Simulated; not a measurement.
The calculation used an electronic-structure code, DFT PBE, scalar-relativistic, plane waves, PAW. All cells share a 420 eV cutoff and Γ-centred k meshes spaced at most about 0.3 Å⁻¹ (2π included). No spin polarisation.

Temperature and zero-point effects are left out.

Two forms of Sn2GeSe3 were relaxed alike.

A. Space group Cmcm (No. 63), orthorhombic, a = 4.202 Å, b = 12.006 Å, c = 12.696 Å. Sn is surrounded by 1 Se at 2.74 Å and 4 Se at 3.02–3.04 Å; around Ge lie 1 Se at 2.52 Å and 4 Se at 2.90 Å; Se on a site of symmetry m is surrounded by 1 Sn at 2.74 Å, 2 Ge at 2.90 Å and 2 Sn at 3.02 Å; around Se on a site of symmetry m2m lie 1 Ge at 2.52 Å and 4 Sn at 3.04 Å.

B. Space group Immm (No. 71), orthorhombic, a = 4.185 Å, b = 5.943 Å, c = 12.614 Å. Sn is surrounded by 6 Se at 2.98–3.06 Å; Ge is surrounded by 6 Se at 2.87–2.97 Å; Se on a site of symmetry mm2 is surrounded by 2 Ge at 2.87 Å and 4 Sn at 2.98–3.06 Å; around Se on a site of symmetry mmm lie 2 Ge at 2.97 Å and 4 Sn at 2.98 Å.

Question: Which is lower in energy, and by how much?

Answer: They are level within the accuracy (under 1 meV/atom apart). A has space group Cmcm (No. 63), 26.7 Å³/atom and a gap of 0.17 eV on its mesh; B has Sn and Ge ordered on rock salt sites, space group Immm (No. 71), 26.1 Å³/atom and a gap of 0.13 eV. Counting Ge or Se atoms around Sn (for each partner element, those within 1.25 times its shortest distance or 1.15 times the sum of covalent radii, where it is the nearest in units of that sum or under 1.3), A has Sn 5 and B has Sn 6. Both come from invented guesses. The lowest form computed isn't among them: it has Sn and Ge ordered on rock salt sites, space group P-3m1 (No. 164), 26.1 Å³/atom and lies 5 meV/atom below the best shown.

No dispersion correction is applied, so the spacing and binding between layers, chains or molecules are poorly described (Cmcm), and this can change margins and order among such cells. Kohn–Sham gaps at this level usually fall short of measured ones. Cells relaxed within their symmetry can be saddle points. Some structure types and database cells were kept out of the candidates from the start, so a known form may be missing.
